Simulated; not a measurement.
**Sc started on a Si site next to a N vacancy in β-Si3N4, 41 atoms, charge 0 (first site at 0.232, 0.406, 0.417 in fractions of the cell)**

All numbers come from an electronic-structure code (PAW, plane waves, no spin–orbit coupling) at the single k point (¼, ¼, ¼) without its symmetry partners. The atoms were relaxed with PBEsol in a fixed cell; other functionals are single points on those atoms unless said otherwise. The valence top and gap of the host come from its small cell on a dense mesh, with the band extrema sought between the mesh points, lined up by the mean potential, PBEsol gap 4.19 eV, r²SCAN gap 4.98 eV.

Cell: a = 7.625 Å, b = 7.625 Å, c = 8.731 Å, α = 90.00°, β = 90.00°, γ = 120.00°.

Nearest atoms after relaxation, from the placed atom (for vacancies from the middle of the vacant sites): N at 1.97 Å, N at 1.97 Å, N at 2.01 Å, N at 2.70 Å, Si at 2.76 Å, Si at 2.89 Å, Si at 2.95 Å, Si at 2.95 Å.

Chemical potentials μ are those of reference phases of the elements at zero temperature by the same functional (the usual solids, diamond for C, grey Sn, and the molecules H2, N2, O2, F2, Cl2, Br2 and S8).

```tsv
functional	E(defect) − E(host) − Σ nμ + q·E_VBM (eV)	monopole (eV)	alignment (eV)	formation energy at E_F = VBM (eV)	moment (μB)	wall time, shared host
PBEsol	3.37	0.00	0.00	3.37	0.0	30 s on 7 threads of Neoverse-V2 (relaxation)
r²SCAN	3.53	0.00	0.00	3.53	0.0	26 s on 7 threads of Neoverse-V2
```

r²SCAN one-electron levels near the gap (the ten most localised at most), from the host's valence top:

| level (eV) | spin | filling | atoms sharing it | element of the atom with most weight |
| --- | --- | --- | --- | --- |
| 2.54 | up | 0.00 | 7.2 | Sc |
| 2.54 | down | 0.00 | 7.2 | Sc |
| 4.22 | up | 0.00 | 4.7 | Sc |
| 4.22 | down | 0.00 | 4.7 | Sc |
| 4.64 | up | 0.00 | 3.7 | Sc |
| 4.64 | down | 0.00 | 3.7 | Sc |
| 4.80 | up | 0.00 | 3.3 | Sc |
| 4.80 | down | 0.00 | 3.3 | Sc |
| 5.18 | up | 0.00 | 6.4 | Sc |
| 5.18 | down | 0.00 | 6.4 | Sc |

All elements are taken at their own reference at once; growth conditions shift these energies, within the limits that competing phases set.

One k point and a cell of this size can leave errors of several tenths of an eV in such numbers.
